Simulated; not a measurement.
# Ba₂ZnP₂ under compression: one row to predict

It was reached by relaxing an invented guess, and it needn't be the stable form of this composition.

Level of theory: DFT PBE, scalar-relativistic, plane waves, PAW. Cutoff 420 eV, Γ-centred 10×10×10 mesh (5-atom cell), Gaussian smearing of 0.02 eV, no spin polarisation.

```yaml
crystal:
  lattice:
    - [-2.34446, 2.34446, 7.76749]
    - [2.34446, -2.34446, 7.76749]
    - [2.34446, 2.34446, -7.76749]
  atoms:
    - { symbol: Ba, position: [0.34637, 0.34637, 0.00000] }
    - { symbol: Ba, position: [0.65363, 0.65363, 0.00000] }
    - { symbol: Zn, position: [0.00000, 0.00000, 0.00000] }
    - { symbol: P, position: [0.14254, 0.14254, 0.00000] }
    - { symbol: P, position: [0.85746, 0.85746, 0.00000] }
```

The cell was set to several volumes, with shape and atoms relaxed at each where symmetry leaves them free. Pressure is positive in compression, and energies count from the lowest row.

```
row  V (Å³/atom)  P (GPa)  ΔE (meV/atom)  gap on mesh (eV)
  1       30.057     4.64           55.3              0.00
  2       31.081        ?              ?                 ?
  3       32.106     2.08           12.8              0.20
  4       33.131     0.98            3.0              0.33
  5       34.155     0.00            0.0              0.45
  6       35.180    -0.87            2.8              0.54
  7       36.205    -1.62           10.8              0.63
  8       37.571    -2.46           28.2              0.72
```

Question: Find B = −V·ΔP/ΔV from rows 4 and 6 and from rows 1 and 3, and from the two its slope B′ and its value B0 at zero pressure.

Answer: Rows 4 and 6 give −(33.131 + 35.180)/2 × (-0.87 − (0.98))/(35.180 − 33.131) = 30.8 GPa at a mean pressure of 0.05 GPa. Rows 1 and 3 give −(30.057 + 32.106)/2 × (2.08 − (4.64))/(32.106 − 30.057) = 38.8 GPa at a mean pressure of 3.36 GPa. So B′ = (38.8 − 30.8)/(3.36 − (0.05)) = 2.42 and B0 = 30.8 − 2.42 × (0.05) = 30.7 GPa. A third-order Birch–Murnaghan fit to all the energies gives B0 = 30.3 GPa and B′ = 3.1.

Question: Estimate the pressure and energy of row 2.

Answer: From row 5, V0 = 34.155 × (1 + (0.00)/30.7) = 34.155 Å³/atom. Murnaghan's form P = (B0/B′)·[(V0/V)^B′ − 1] gives (30.7/2.42) × [(34.155/31.081)^2.42 − 1] = 3.25 GPa; the computed pressure is 3.32 GPa, so the estimate is off by -0.07 GPa. The work of compression from row 3, with the mean of the two pressures, gives ΔE = 12.8 + (3.25 + 2.08)/2 × (32.106 − 31.081)/160.2 × 1000 = 29.9 meV/atom (1 eV/Å³ = 160.2 GPa); the computed value is 30.0 meV/atom. Its gap on the mesh is 0.05 eV.

Kohn–Sham gaps at this level usually fall short of measured ones. All volumes keep the k mesh of the relaxed cell. A later test with randomly moved atoms came back to the same energy, though modes that don't fit the test's cell weren't probed. Small gaps are read on the mesh alone, and bands can cross between its points.

Wall-clock times with 5 atoms in the input, where recorded: PBE cell relaxation (2 runs), 41 s to 1.7 min each; PBE fixed-volume relaxation (7 runs), 2 to 2.4 min each. They ran on one thread of Arm Neoverse V2. Launch command: `dft run input.yaml --threads 1 --pin off --max-ram 2560MiB --backend cpu --events-out ev --progress --plain --runs-dir out`. Each time covers all that its run computed. The hosts were shared with other jobs. The program was a development build.
